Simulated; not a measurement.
**Structures of BeGa$_{3}$: which is lowest?**

Plane-wave DFT with scalar-relativistic PAW potentials, cutoff 420 eV, Γ-centred meshes chosen by cell and gap, Gaussian smearing with energies taken to zero width. Every cell was relaxed (cell and atoms) in a run of its own, within the symmetry of its start. Functional: PBE.

Relaxed structures (starts from databases or built by putting these elements on another compound's sites):
A. Pm-3m, 4 atoms in the computed cell, a = 3.982 Å; sites (symmetry × multiplicity) Be m-3m × 1, Ga 4/mm.m × 3; start: built
B. Pm-3n, 8 atoms in the computed cell, a = 5.057 Å; sites (symmetry × multiplicity) Be m-3. × 2, Ga -4m.2 × 6; start: built

Question: Rank them by energy. Could pressure change the order?

Answer:
| structure | group | E − E(lowest) (meV/atom) | V (Å³/atom) | gap on mesh (eV) |
| --- | --- | --- | --- | --- |
| A | Pm-3m | 0.0 | 15.79 | 0.00 |
| B | Pm-3n | 37 | 16.17 | 0.00 |

A is lowest, 37 meV/atom under B. The lowest is also the densest of these, so pressure wouldn't bring one of the others in at first order. Other structures may lie lower than all of these, and vibrations aren't counted.

Of two timed runs behind this (PBE cell relaxation; inputs of 4 to 8 atoms), the shorter needed 22 s of wall time and the longer 31 s, on one thread of AMD EPYC 7B13 (Zen 3). Launch command: `dft run input.yaml --threads 1 --pin off --max-ram 2560MiB --backend cpu --events-out ev --progress --plain --runs-dir out`. The hosts were shared with other jobs. The program was a development build.
